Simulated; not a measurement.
Method: DFT PBE, scalar-relativistic, plane waves, PAW. All cells share a 420 eV cutoff and Γ-centred k meshes spaced about 0.3 Å⁻¹ or finer (0.25 for metals, 2π included). No spin polarisation.

These are static total energies at zero pressure.

Compare these two cells of Be2CdO3, each relaxed at this level.

A.

Space group Cmc2_1 (No. 36). a = 9.094 Å, b = 5.190 Å, c = 4.727 Å, α = 90.00°, β = 90.00°, γ = 90.00°
```tsv
atom	site	symmetry	x	y	z
Be	8b	1	0.8202	0.3454	0.4964
Cd	4a	m..	0.0000	0.8112	0.5130
O	8b	1	0.7892	0.6300	0.6474
O	4a	m..	0.0000	0.2531	0.5397
```

B.

Space group Cmcm (No. 63). a = 6.614 Å, b = 8.857 Å, c = 4.053 Å, α = 90.00°, β = 90.00°, γ = 90.00°
```csv
atom,site,symmetry,x,y,z
Be,8e,2..,0.8351,0.0000,0.5000
Cd,4c,m2m,0.5000,0.7928,0.7500
O,8g,..m,0.7242,0.1117,0.7500
O,4c,m2m,0.5000,0.4140,0.7500
```

Question: Which would you expect to be lower, and how large is the difference?

Answer: A is lower, by 283 meV/atom. A has Be and Cd ordered on wurtzite sites, space group Cmc2_1 (No. 36), 9.3 Å³/atom and a gap of 2.00 eV on its mesh; B has space group Cmcm (No. 63), 9.9 Å³/atom and a gap of 1.57 eV. Counting O atoms around Be and Cd (those within 1.25 times the shortest such distance or 1.15 times the sum of covalent radii, 1.27 where that leaves under three; a plus sign parts nearer from farther groups), A has Be 4, Cd 4+1 and B has Be 4, Cd 2+6. The denser one is the lower, and pressure would at first widen the difference. Both come from trial cells of a structure search.

Kohn–Sham gaps at this level usually fall short of measured ones. With atoms moved at random, A came back. B had no clear such test and can be a saddle point.

Wall time of the runs, where recorded: PBE cell relaxation (2 runs, 12 atoms), 2 to 4.2 min each on one thread; PBE phonon run, 7.3 min on 3 threads. They ran on Intel Xeon Platinum 8259CL (Skylake/Cascade Lake). Launch command of the longest: `dft run input.yaml --threads 3 --pin off --max-ram 7680MiB --backend cpu --events-out ev --progress --plain --runs-dir out`. The times give a sense of scale, and aren't a controlled comparison. The hosts were shared with other jobs. The program was a development build.
